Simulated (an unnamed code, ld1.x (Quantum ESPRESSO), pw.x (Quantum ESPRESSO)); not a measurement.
# Equation-of-state test of one TM potential (Rb)

rubidium, norm-conserving Troullier–Martins (Kleinman–Bylander form), made with ld1.x (Quantum ESPRESSO) 7.5 (LDA (PW92), scalar-relativistic). Core [Kr], reference 5s1 5p0. Waves: 5p (bound, empty): rc 3.45 bohr; 4d channel at 0.05 Ry: rc 3.40 bohr; 4f channel at -0.15 Ry: rc 3.35 bohr; 5s (bound): rc 3.30 bohr. Local part: the s channel. Core correction: a·sin(br)/r model core inside 2.65 bohr.

Crystal test: bcc Rb in pw.x 7.5, no spin, 9³ k-points, Fermi–Dirac smearing 0.01 Ry, cutoffs 50/200 Ry. The reference is all-electron LAPW (unnamed code) with the same functional, mesh and smearing; V0 and B0 come from Birch–Murnaghan fits to the pressures at five volumes. Errors are pseudo minus all-electron; Δ is the rms difference of the E(V) curves that follow from these fits, minima aligned, over ±6 % about the mean V0. Mesh and smearing are coarse, so the numbers serve the comparison and aren't converged zero-temperature values; the lattice is a test structure that the element need not adopt.

All-electron: a0 = 5.376 Å (V0 = 77.71 Å³/atom), B0 = 3.5 GPa.

Q: How far does the potential miss the all-electron equation of state?

A: mean pressure error (GPa): -0.11. The pressure does not cross zero within the volumes sampled, so no fit is given. This is a poor potential for the solid. The pseudo pressure rises with volume over the whole range, a mechanical instability. Note: ghost state, extra bound levels that the all-electron valence spectrum of the same l lacks: p at -57.6 eV. A true bound ghost makes a file unfit for plane-wave use.

```tsv
V (Å³/atom)	P all-electron (GPa)	P pseudo (GPa)
74.012	0.19	-0.14
75.959	0.08	-0.12
77.907	-0.01	-0.11
79.855	-0.09	-0.09
81.802	-0.16	-0.08
```

Q: At the middle volume, how do free energy and pressure move when the wave cutoff is lowered (ecutrho kept at four times it)?

A:

```
cutoff (Ry)  shift of F (meV/atom)  shift of P (GPa)
         22                 +238.1             -2.19
         30                 +108.3             -0.87
         40                   +5.3             -0.00
```

The run at the middle volume (35 k-points, 7 iterations) took about 8.4 s on one core of a shared host (Neoverse-V2, 96 threads, 742 GiB, load 85).
